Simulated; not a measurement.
**Two states of Eu2CdHg3**

```yaml
crystal:
  lattice:
    - [4.86328, -0.01629, 0.00255]
    - [-2.44575, 4.25505, -0.01212]
    - [0.00380, -0.01867, 7.29971]
  atoms:
    - { symbol: Eu, position: [0.04801, 0.03997, 0.02400] }
    - { symbol: Eu, position: [0.05672, 0.04237, 0.49535] }
    - { symbol: Cd, position: [0.35021, 0.61407, 0.21866] }
    - { symbol: Hg, position: [0.37138, 0.75199, 0.74694] }
    - { symbol: Hg, position: [0.64217, 0.34943, 0.24080] }
    - { symbol: Hg, position: [0.55927, 0.30417, 0.77277] }
```

Single point with PBE. Cutoff 420 eV, PAW datasets, 4×4×3 (shifted by 0, 0.5, 0 steps) k mesh, fermi-dirac filling (width 0.1 eV).

State A: Eu1 up, Eu2 down (collinear spin). State B: Eu1 up, Eu2 up (collinear spin).

Q: Compare the two self-consistent states.

A: State B is lower by 3.7 meV an atom at zero smearing. So small a gap isn't resolved on this mesh where a state is a metal.

```csv
state,free energy (meV/atom),largest moment in a small sphere (μB),net moment (μB/cell),gap on mesh (eV),pressure (GPa),largest force (eV/Å)
A,3.7,6.71,0.04,metal,14.6,5.93
B,0.0,6.73,14.09,metal,14.7,5.92
```

Origin: a cell with a point defect, so it need not be a known compound. Caveats: the k mesh is coarse if the cell is a metal; atoms or cell far from equilibrium; f shells without a U or exact exchange are poorly placed.

Of two timed runs behind this (inputs of 6 atoms), the shorter took 3.1 min of wall time and the longer 3.2 min, on one thread (processor not recorded). The program was a development build.
